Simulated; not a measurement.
**CuO under compression and expansion**

```yaml
crystal:
  lattice:
    - [0.00000, 2.12254, 2.12254]
    - [2.12254, 0.00000, 2.12254]
    - [2.12254, 2.12254, 0.00000]
  atoms:
    - { symbol: Cu, position: [0.00000, 0.00000, 0.00000] }
    - { symbol: O, position: [0.50000, 0.50000, 0.50000] }
```

The cell was built from the rocksalt type and relaxed in the same program, and has space group Fm-3m; it needn't be a known or the stable phase.

Methods: DFT, PBE, all-electron LAPW, scalar-relativistic; DFT, PBE, PAW with the program's default frozen-core files, scalar-relativistic.

For LAPW: a Γ-centred 16×16×16 k mesh, Fermi–Dirac smearing of 0.08 eV, basis error target 0.5 meV/atom, no spin polarisation. PAW takes a cutoff of 420 eV at this cell. The runs share mesh, smearing and spin set-up. Plane-wave (PAW) pressures include the program's estimate of the Pulay term.

The cell above is scaled evenly, with fractional coordinates and shape held.

**Question.** Estimate the equilibrium volume and bulk modulus that full-potential LAPW gives for this fixed shape.

**Answer.** V0 = 9.56 Å³/atom, B0 = 177 GPa, B0′ = 4.7, from a third-order Birch–Murnaghan fit to these pressures:
| V/V(cell) | V (Å³/atom) | P, LAPW (GPa) | P, PAW (GPa) | free energy over the lowest listed, PAW (meV/atom) |
| --- | --- | --- | --- | --- |
| 0.9500 | 9.084 | 10.14 | 10.19 | 14.5 |
| 0.9750 | 9.323 | 4.68 | 4.73 | 3.4 |
| 1.0000 | 9.562 | -0.06 | 0.00 | 0.0 |
| 1.0250 | 9.801 | -4.17 | -4.11 | 3.1 |
| 1.0500 | 10.040 | -7.73 | -7.67 | 12.0 |

PAW's V0 lies 0.03 % from the all-electron value and its B0 -0.2 %. Symmetry fixes shape and coordinates here, so this is the relaxed modulus.

Timing: 9 timed runs behind this (inputs of 2 atoms) took 1.9 to 14 s of wall time each (median 9.6 s), on one thread of AMD EPYC 9R45 (Zen 5). Launch command: `dft run input.yaml --threads 1 --pin off --max-ram 2048MiB --backend cpu --events-out ev --progress --plain --runs-dir out`. The hosts were shared, and the program was a development build.
